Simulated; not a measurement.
## Structure search: one Te4W candidate

The calculation used DFT PBE, scalar-relativistic, plane waves, PAW. Cutoff 420 eV, Gaussian smearing, Γ-centred meshes. Cell and atoms relax first on a coarse mesh, the cell is then made exact in the group found at 0.06 to 0.08 Å, and last on a converged mesh; the steps can't lower the symmetry of their start. No spin polarisation.

Recipe of this trial structure of Te4W: species swapped into a database cell of OsCl4 (Cmmm, No. 65), with W on the Os sites and Te on the Cl sites. Its size is a rough estimate.

```
Te W
1.0
     4.30237   -4.57679    0.00000
     4.30237    4.57679    0.00000
     0.00000    0.00000    3.82808
Te W
4 1
Cartesian
  2.4065 0.0000 0.0000
  4.3024 2.9150 1.9140
  4.3024 -2.9150 1.9140
  6.1983 0.0000 0.0000
  0.0000 0.0000 0.0000
```

Formation energies are uncorrected and refer to the elements' standard structures at the same level.

Q: Which structure results?

A: The symmetry stays Cmmm (No. 65). The volume per atom shrinks by 1.0 %, from 30.2 to 29.8 Å³. The shortest distance goes from 2.41 Å (Te–W) to 2.69 Å (Te–W). The end is written in a standard setting, so origin, axes and order of atoms can differ from the start's. Conventional cell: a = 9.243 Å, b = 9.464 Å, c = 3.411 Å. Around Te on a site of symmetry m2m lies 1 W at 2.69 Å; Te on a site of symmetry 2mm has 2 W at 2.71 Å; W has 6 Te at 2.69–2.71 Å and 2 W at 3.41 Å.

```cif
data_structure
_symmetry_space_group_name_H-M 'Cmmm'
_symmetry_Int_Tables_number 65
_cell_length_a 9.2432
_cell_length_b 9.4636
_cell_length_c 3.4110
_cell_angle_alpha 90.000
_cell_angle_beta 90.000
_cell_angle_gamma 90.000
_cell_volume 298.38
loop_
_atom_site_label
_atom_site_type_symbol
_atom_site_symmetry_multiplicity
_atom_site_Wyckoff_symbol
_atom_site_fract_x
_atom_site_fract_y
_atom_site_fract_z
_atom_site_occupancy
Te1 Te 4 i 0.50000 0.78444 0.00000 1
Te2 Te 4 h 0.22851 0.00000 0.50000 1
W1 W 2 a 0.00000 0.00000 0.00000 1
```

Q: How does it come out in energy, and is it a metal?

A:

* Formation energy: +0.22 eV/atom
* Gap on the 6×6×10 mesh of the 5-atom cell: 0 eV (a metal)

A positive value: parting into the elements would lower its energy.

The last run used Gaussian smearing of 0.10 eV. No dispersion correction is applied, so the spacing and binding between layers, chains or molecules are poorly described. Spin–orbit coupling, which can matter for Te and W, is left out. The reference form of Te is held partly by dispersion forces, which this level lacks. Symmetry constrained the relaxation, so the result can be a saddle point. Another cell of the same search, in P-1, lies 203 meV/atom lower, so this cell isn't the stable form at this level.

Cost: 3 of the runs behind this (PBE cell relaxation; inputs of 5 to 10 atoms) needed 51 s to 8.1 min of wall time each, on 1 to 4 threads of Intel Xeon at 2.7 GHz. Launch command of the longest: `dft run input.yaml --threads 4 --pin off --max-ram 10240MiB --backend cpu --events-out ev --progress --plain --runs-dir out`. The hosts were shared with other jobs. The program was a development build.
